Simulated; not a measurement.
**Structure search for CsZn₄Mo**

Computed with an electronic-structure code, DFT PBE, scalar-relativistic, plane waves, PAW. All cells share a 420 eV cutoff and Γ-centred k meshes spaced at most about 0.3 Å⁻¹ (about 0.25 or finer for metals, 2π included). Spin is collinear in cells that carry moments; the others ran without spin or lost their moments.

The zero of energy is the elements' standard structures at the same level; no fitted shifts are applied.

All energies are static (0 K, no zero-point motion). The comparison covers the computed candidates alone. Another magnetic order may lie lower.

Invented guesses were relaxed alike, and ends that match in structure, energy and magnetic state were merged. ΔE counts from the first row. Coordination counts all near atoms (those within 1.25 times the shortest distance at each site; a plus sign parts nearer from farther groups; a slash parts the counts of unlike sites). The ends were matched against large subsets of the Crystallography Open Database and the Materials Project, so a missing match doesn't prove that a structure is unreported.

```tsv
#	reached from	type and space group	atoms	Å³/atom	coordination	ΔE (meV/atom)	gap on mesh (eV)	moments	in databases
1	KCeF4 type (P4/mmm)	P4/mmm (No. 123)	6	27.7	Cs 8+4, Zn 3+4, Mo 8	0	0.00	none	no match
2	LaGaNi4 type (P-6m2)	P-6m2 (No. 187)	6	21.6	Cs 20, Zn 6/4+4, Mo 6	12	0.00	parallel, 0.7 μB	no match
3	RbFeF4 type (P4/mmm)	P4/mmm (No. 123)	6	32.5	Cs 8+8, Zn 2, Mo 6	219	0.00	parallel, 1.2 μB	no match
4	random cell	P6/mmm (No. 191)	6	24.9	Cs 8, Zn 8, Mo 8	608	0.00	parallel, 3.0 μB	no match
5	random cell	P-6m2 (No. 187)	6	27.9	Cs 3+2, Zn 4, Mo 5	850	0.00	parallel, 1.7 μB	no match
```

The lowest: Space group P4/mmm (No. 123), tetragonal, a = 4.326 Å, c = 8.879 Å. Around Cs lie 8 Zn at 3.76 Å and 4 Cs at 4.33 Å; around Zn lie 2 Mo at 2.56 Å, 1 Zn at 2.74 Å, 4 Zn at 3.06 Å and 2 Cs at 3.76 Å; Mo has 8 Zn at 2.56 Å. Its energy over the elements is +0.42 eV/atom. The separate elements lie lower, so it is unstable against them. An observed structure of this formula, if there is one, may be missing.

```xyz
6
Lattice="4.3258 0.0000 0.0000 0.0000 4.3258 0.0000 0.0000 0.0000 8.8787" Properties=species:S:1:pos:R:3 pbc="T T T"
Cs    0.0000    0.0000    0.0000
Zn    2.1629    0.0000    5.8081
Zn    0.0000    2.1629    3.0706
Zn    2.1629    0.0000    3.0706
Zn    0.0000    2.1629    5.8081
Mo    2.1629    2.1629    4.4394
```

The second: Space group P-6m2 (No. 187), hexagonal, a = 6.206 Å, c = 3.893 Å. Around Cs lie 15 Zn at 3.58–3.66 Å, 3 Mo at 3.58 Å and 2 Cs at 3.89 Å; Zn on a site of symmetry -6m2 is surrounded by 6 Zn at 2.65 Å, 3 Mo at 3.58 Å and 3 Cs at 3.58 Å; Zn on a site of symmetry mm2 has 2 Mo at 2.64 Å, 2 Zn at 2.65 Å, 4 Zn at 3.10–3.11 Å and 4 Cs at 3.66 Å; around Mo lie 6 Zn at 2.64 Å, 3 Zn at 3.58 Å and 3 Cs at 3.58 Å. Counting all near atoms, the first has Cs 8+4, Zn 3+4, Mo 8 and the second has Cs 20, Zn 6/4+4, Mo 6. Cells relaxed within their symmetry can be saddle points.

Space group P-6m2 (No. 187). a = 6.206 Å, b = 6.206 Å, c = 3.893 Å, α = 90.00°, β = 90.00°, γ = 120.00°
```
atom  site  symmetry       x       y       z
  Cs    1a      -6m2  0.0000  0.0000  0.0000
  Zn    1e      -6m2  0.6667  0.3333  0.0000
  Zn    3k       mm2  0.0005  0.5003  0.5000
  Mo    1c      -6m2  0.3333  0.6667  0.0000
```

Some candidate types were left out of the draw beforehand, so a known form may be missing.
